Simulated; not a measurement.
# What DFT gives for LaAl₃

```yaml
crystal:
  lattice:
    - [0.00000, 3.70564, 3.70564]
    - [3.70564, 0.00000, 3.70564]
    - [3.70564, 3.70564, 0.00000]
  atoms:
    - { symbol: Al, position: [0.50000, 0.50000, 0.50000] }
    - { symbol: La, position: [0.00000, 0.00000, 0.00000] }
    - { symbol: Al, position: [0.25000, 0.25000, 0.25000] }
    - { symbol: Al, position: [0.75000, 0.75000, 0.75000] }
```

Level: PBE, no spin polarisation; 420 eV; 8×8×8 Γ-centred mesh; fermi-dirac occupations (width 0.1 eV); the program, fixed geometry.

(1) What is the formation energy?

(2) Which element gives electrons and which takes them?

(3) What happens at the Fermi level?

(4) Is the cell too large or too small?

Origin: a known structure type with other elements, at an estimated volume, so it need not be a known compound. Caveats: f levels without a U or exact exchange are poorly placed.

Cost: 32 s on 1 thread of Arm Neoverse V1, on a shared host, peak memory 0.42 GiB (start from a saved density). The time holds forces, stress, Bader, DOS, bands, ELF.

Answers

(1) -0.04 eV an atom against the elements' usual phases (free molecules for gases, crystals otherwise, with no correction for O₂ or N₂), too near zero to call. Relaxing would lower it.

(2) Bader charges in e: La +1.03, Al -0.45 to -0.12. In the mean La gives up most and Al takes most.

(3) It is a metal, with about 2.7 states/eV a cell as the mean within 0.25 eV of the Fermi level, mostly Al p (42 %), La d (27 %) and Al s (13 %).

(4) The pressure is -6.5 GPa (compression positive), so with the atoms held at these fractions the cell would first shrink.
